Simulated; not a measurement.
All numbers below come from DFT PBE, scalar-relativistic, plane waves, PAW. Settings: cutoff 420 eV, Γ-centred meshes spaced at most about 0.3 Å⁻¹, and about 0.25 Å⁻¹ or finer for metals (2π included), Gaussian smearing. Spin is collinear in cells that carry moments; the others ran without spin or lost their moments.

Temperature and zero-point effects are left out.

Question: Order these relaxed structures of TiGePd3 by energy, lowest first, with the energy over the lowest of them.
A. (no moments) Space group Pm-3m (No. 221), cubic, a = 4.678 Å. Ti is surrounded by 6 Pd at 2.34 Å; Ge is surrounded by 12 Pd at 3.31 Å; Pd is surrounded by 2 Ti at 2.34 Å, 4 Ge at 3.31 Å and 8 Pd at 3.31 Å.
B. (parallel moments up to 1.5 μB) Space group Pm-3m (No. 221), cubic, a = 4.605 Å. Ti is surrounded by 12 Pd at 3.26 Å; Ge has 6 Pd at 2.30 Å; around Pd lie 2 Ge at 2.30 Å, 4 Ti at 3.26 Å and 8 Pd at 3.26 Å.
C. (parallel moments up to 1.0 μB) Space group P4/mmm (No. 123), tetragonal, a = 4.961 Å, c = 4.711 Å. Around Ti lie 4 Pd at 2.48 Å; Ge has 6 Pd at 2.36–2.48 Å and 4 Ti at 3.51 Å; Pd on a site of symmetry mmm has 2 Ge at 2.48 Å and 2 Ti at 2.48 Å; Pd on a site of symmetry 4/mmm has 2 Ge at 2.36 Å and 8 Pd at 3.42 Å.

Answer: B (0 meV/atom), C (231 meV/atom), A (292 meV/atom). Forms: B antiperovskite type, Pm-3m; C P4/mmm; A antiperovskite type, Pm-3m. Counting Pd or Ti atoms around Ge (for each partner element, those within 1.25 times its shortest distance or 1.15 times the sum of covalent radii, where it is the nearest in units of that sum or under 1.3; a plus sign parts groups by distance over the sum of covalent radii; the shortest distance is added where it exceeds 1.18 times the sum of covalent radii): B has Ge 6; C has Ge 6+4; A has Ge 12 from 3.3 Å. All come from invented guesses. Even the lowest of the cells shown lies +0.20 eV/atom against the elements.

Another magnetic order may lie lower. Cells relaxed within their symmetry can be saddle points. Some types were kept out of the candidates beforehand, so the set may lack a known form.
